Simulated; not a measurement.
Calculated with an electronic-structure code: CsLuS2, settings compared

The input file (plane waves):

```yaml
crystal:
  lattice:
    - [1.995856, 3.456916, 0.0]
    - [-1.995856, 3.456916, 0.0]
    - [0.0, -2.304611, 7.614027]
  atoms:
    - { symbol: Lu, position: [0.5, 0.5, 0.5] }
    - { symbol: S, position: [0.2303, 0.2303, 0.6909] }
    - { symbol: S, position: [0.7697, 0.7697, 0.3091] }
    - { symbol: Cs, position: [0.0, 0.0, 0.0] }
  symmetry: { tolerance: 0.0003 }
kpoints:
  mp_grid: { grid: [5, 5, 5], shift: [0, 0, 0] }
magnetization:
  spin_polarized: false
scf:
  occupations: { method: fermi_dirac }
hamiltonian:
  pseudopotentials: { kind: paw }
  xc: pbe
basis:
  ecutwfc: 420
output:
  forces: true
  stress: true
  eigenvalues: true
relax:
  max_steps: 40
  cell: {}
```

Launch command:

```bash
dft run input.yaml --threads 1 --pin off --max-ram 2560MiB --backend cpu --events-out ev --progress --plain --runs-dir out
```

Origin of the cell: a known structure type with other elements, at an estimated volume, so it need not be a known compound.

The smearing width isn't typed, so it takes its default of 0.1 eV.

Output of this run (shortened):

```
Warning: crystal.lattice misses the space group found at crystal.symmetry.tolerance 3.0e-4 in a digit that the deck types, which is why this is a warning: making the lattice exact moves one o […]
Pseudopotentials: kind: paw
Pseudopotential: Lu, paw, valence charge 25, recommended cutoff 420 eV (normal), Lu.paw
Pseudopotential: S, paw, valence charge 6, recommended cutoff 420 eV (normal), S.paw
Pseudopotential: Cs, paw, valence charge 9, recommended cutoff 420 eV (normal), Cs.paw
Functional definition: PBE
  exchange = pbe_x(kappa = kappa, mu = beta*pi^2/3)
  correlation = pbe_c(beta = beta)
Crystal: 4 atoms, lattice volume = 105.066 Å³
Basis set: ecut = 420 eV, 2065 PW (Γ), exchange–correlation on 54×54×108 points (8 copies of the dense FFT grid, shifted against one another)
Bands: 28, of which v1, the nominal top of the filled ones, is band 23 counted from 1 (22 counted from 0)
Symmetry: 12 space group operations
[… 8 lines left out …]
Initial density: superposition of atomic densities (neutral atoms: chi_scale 0, normalization atom), corrected by the library's trained network
Functional: x = pbe(κ = 0.804, μ = 0.219515), c = pbe(β = 0.066725)
SCF iter   1: F=—  HF=-22214.345244 eV  Δρ=6.40e-4  dr2=3.72e-4
SCF iter   2: F=—  HF=-22214.343650 eV  Δρ=3.63e-4  dr2=1.46e-4
SCF iter   3: F=—  HF=-22214.343721 eV  Δρ=2.01e-4  dr2=4.79e-5
SCF iter   4: F=—  HF=-22214.343736 eV  Δρ=1.03e-4  dr2=8.24e-6
SCF iter   5: F=—  HF=-22214.343728 eV  Δρ=4.77e-5  dr2=1.88e-6
SCF iter   6: F=—  HF=-22214.343729 eV  Δρ=1.82e-5  dr2=2.06e-7
SCF iter   7: F=-22214.343729 eV  HF=-22214.343729 eV  Δρ=3.75e-6  dr2=1.37e-8
relax step   1: F+E_penalty+E_count = -22214.343729 eV  Δ(F+E_penalty+E_count) = +0.000e0 eV  max|allowed force component| = 5.561e-1 eV/Å  Δτ_max = 0.0000 Å  P = +3.159 GPa  Ω = 105.066 Å³ […]
relax step   2: F+E_penalty+E_count = -22214.479667 eV  Δ(F+E_penalty+E_count) = -1.359e-1 eV  max|allowed force component| = 3.136e-1 eV/Å  Δτ_max = 0.1267 Å  P = +0.447 GPa  Ω = 113.113 Å³ […]
relax step   3: F+E_penalty+E_count = -22214.486441 eV  Δ(F+E_penalty+E_count) = -6.774e-3 eV  max|allowed force component| = 1.695e-1 eV/Å  Δτ_max = 0.0498 Å  P = -0.634 GPa  Ω = 113.888 Å³ […]
relax step   4: F+E_penalty+E_count = -22214.492423 eV  Δ(F+E_penalty+E_count) = -5.982e-3 eV  max|allowed force component| = 5.459e-3 eV/Å  Δτ_max = 0.0155 Å  P = -0.056 GPa  Ω = 113.094 Å³ […]
relax step   5: F+E_penalty+E_count = -22214.492477 eV  Δ(F+E_penalty+E_count) = -5.317e-5 eV  max|allowed force component| = 1.010e-3 eV/Å  Δτ_max = 0.0011 Å  P = -0.013 GPa  Ω = 112.959 Å³ […]
relax step   6: F+E_penalty+E_count = -22214.493568 eV  Δ(F+E_penalty+E_count) = -1.091e-3 eV  max|allowed force component| = 8.084e-4 eV/Å  Δτ_max = 0.0000 Å  P = -0.005 GPa  Ω = 112.959 Å³  stress off target by 1.12e-2 GPa […]
SCF 6 converged in 7 iterations: F = -22214.493568 eV  dr2 = 6.17e-12
basis re-selected at this cell: Δ(F+E_penalty+E_count) = -1.091e-3 eV, ΔP = +0.007 GPa vs the last step (what re-selecting the basis moved, of the pressure what is left beyond the Pulay corre […]
SCF converged after 7 iterations
Free energy (F): -22214.493568 eV
Harris-Foulkes:  -22214.493568 eV  (|F-HF|=0.00e0)
Internal energy: -22214.493562 eV  (E = F + TS)
E sigma→0 (E₀):  -22214.493565 eV
Entropy (-TS):   -0.000006 eV (-0.001 meV/atom)
Fermi energy:    8.453991 eV
--- Per-component energies (eV) ---
  E_band       = -132.356762
  E_kinetic    = 775.446818
  E_local      = -9911.931172  (includes V_loc(G=0)·N_el)
  E_nonlocal   = 662.520609
  E_hartree    = 4290.216599
  E_xc         = -589.223362
  E_vxc        = -562.897193  (∫ρ·V_xc dr)
  E_paw        = -13640.666596  (= ΣΔE_a)
  E_vpaw       = 324.070827  (= ΣTr[D̂ρ^β])
  E_aug_tail   = 0.000037  (compensation charges beyond the density's cutoff)
  E_ewald      = -3800.856495
  E_smearing   = -0.000006  (= −TS)
  Σ components = -22214.493568   (vs F -22214.493568, Δ=0.00e0)
--- Forces (eV/Å), atoms counted from 1 ---
  atom   1  Lu     0.000000    -0.000000     0.000000
  atom   2  S     -0.000000    -0.000000     0.000808
  atom   3  S      0.000000     0.000000    -0.000808
  atom   4  Cs    -0.000000    -0.000000     0.000000
  max |Σ_I F_I| component: 2.31e-18 eV/Å
--- Stress (GPa, compression-positive) ---
       -0.011231       0.000000       0.000000
       -0.000000      -0.011231      -0.000000
        0.000000      -0.000000       0.006005
  P = ⅓ Tr σ = -0.0055 GPa (-0.055 kbar)
--- Relaxed structure (5 steps of the walk, 5 accepted, 1 SCFs on fresh bases) ---
  F+E_penalty+E_count = -22214.493568 eV   max|allowed force component| = 8.084e-4 eV/Å   (the final SCF, on the basis selected at the relaxed cell)
  cell:  # Å, volume = 112.9592 Å³
    - [2.015351, 3.490691, 7.640e-8]
    - [-2.015351, 3.490691, 7.640e-8]
    - [0.0, -2.327128, 8.028410]
  atoms:
    - { symbol: Lu, position: [0.500000, 0.500000, 0.5] }
    - { symbol: S, position: [0.226303, 0.226303, 0.678910] }
    - { symbol: S, position: [0.773697, 0.773697, 0.321090] }
    - { symbol: Cs, position: [0.0, 0.0, 0.0] }
```

The same input was run again with these changes:

1. `scf.initial_density.chi_scale` default → 0.0; `basis.ecutwfc` 420 → "36.7 Ry"
2. `scf.eigensolver.kind` default → davidson; `kpoints.mp_grid.grid` [5, 5, 5] → [6, 6, 6]
3. `scf.mixing.preconditioner` default → kerker; `relax.f_tol` default → 0.05; `relax.max_displacement` default → 0.1
4. `crystal.lattice` scaled; `scf.max_iter` default → 60

```json
{"run": "base", "end": "converged", "SCF iterations": "39", "volume (Å³/atom)": "28.24", "max force component (eV/Å)": "0.001", "moment (μB)": "–", "ΔE(σ→0) (meV/atom)": "0"}
{"run": "1", "end": "converged", "SCF iterations": "41", "volume (Å³/atom)": "28.24", "max force component (eV/Å)": "0.001", "moment (μB)": "–", "ΔE(σ→0) (meV/atom)": "-0.42"}
{"run": "2", "end": "converged", "SCF iterations": "42", "volume (Å³/atom)": "28.23", "max force component (eV/Å)": "0.001", "moment (μB)": "–", "ΔE(σ→0) (meV/atom)": "-0.95"}
{"run": "3", "end": "converged", "SCF iterations": "39", "volume (Å³/atom)": "28.23", "max force component (eV/Å)": "0.005", "moment (μB)": "–", "ΔE(σ→0) (meV/atom)": "0.00"}
{"run": "4", "end": "converged", "SCF iterations": "137", "volume (Å³/atom)": "28.24", "max force component (eV/Å)": "0.001", "moment (μB)": "–", "ΔE(σ→0) (meV/atom)": "–"}
```

Energies are compared only where functional, datasets, charge and starting cell are the same.

Caveats of the base run: no spin-orbit coupling, though heavy elements are present; the relaxation held the start's symmetry, so the end may be a saddle point.

The base run took 31 s of wall time on 1 CPU thread(s) of a shared host, from the program's own first density.
